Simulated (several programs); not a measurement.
## What each method gives for NiO₂ (2H monolayer)

NiO₂ as a 2H monolayer, relaxed with r2SCAN in the unnamed code, was computed with several methods. In-plane lattice: a = 2.720 Å, b = 2.720 Å, γ = 120.0°; thickness between the outer nuclei 2.19 Å. Ni is surrounded by 6 O at 1.92 Å; O is surrounded by 3 Ni at 1.92 Å. Note: simulated data, non-magnetic, for a generated structure that need not be the stable one.

```yaml
crystal:
  lattice:
    - [2.72045, 0.00000, 0.00000]
    - [-1.36023, 2.35598, 0.00000]
    - [0.00000, 0.00000, 28.47644]
  atoms:
    - { symbol: Ni, position: [0.33333, 0.66667, 0.31605] }
    - { symbol: O, position: [0.66667, 0.33333, 0.35455] }
    - { symbol: O, position: [0.66667, 0.33333, 0.27756] }
```
Periodic in the plane only; c spans the vacuum.

Gaps and times are for a single point on this cell. Times are rough, from shared hosts (AMD EPYC 7R13 Processor; Intel Xeon Processor @ 2.50GHz; NVIDIA H100 80GB HBM3). PM6 (MOPAC), PM7 (MOPAC), GFN1-xTB (tblite), GFN2-xTB (tblite) treat a cluster of cells at its zone centre, which samples few k points: where these miss a band edge, the gap comes out too large for that reason alone. Gaps from k meshes are read at a limited set of points (mesh, symmetry points, PBE's band edges), so each method's own least gap may be somewhat smaller. xTB and the PM methods were fitted mostly to molecules, and can miss a solid's gap by electronvolts. Minimal bases can be far off for gaps. Times of the plane-wave ladder aren't listed, since it ran on unlike processors and cards. The open d shell was run without spin, which may not be the ground state of these methods, hybrids least of all. d marks a direct gap, i an indirect one (no mark: not told apart), a dash a value that wasn't computed or didn't pass its checks.

| method | kind | gap (eV) | atoms computed | processor time |
| --- | --- | --- | --- | --- |
| GFN2-xTB (tblite) | tight binding | 0.14 | cluster | – |
| GFN1-xTB (tblite) | tight binding | 0.17 | cluster | – |
| light PBE (260 eV and a coarse mesh) | light plane-wave | overlap 0.35 | 3 | 7.2 s |
| LDA | semilocal | overlap 0.46 | 3 | – |
| PM6 (MOPAC) | semi-empirical | 6.22 | cluster | – |
| PBE | semilocal | overlap 0.46 | 3 | – |
| PM7 (MOPAC) | semi-empirical | 6.01 | cluster | – |
| r2SCAN | semilocal | overlap 0.40 | 3 | – |
| PBE0 | hybrid | 1.42 i | 3 | – |
| PBE/single zeta (GPAW) | small basis | overlap 0.49 | 3 | – |
| HSE06 | hybrid | 0.67 i | 3 | – |

With PBE and r2SCAN the bands overlap or touch, or nearly. Semilocal functionals can close a real gap, so this doesn't show a metal; small gaps of other methods may in turn close between the points read or with spin-orbit coupling, and the solid may be a semimetal.
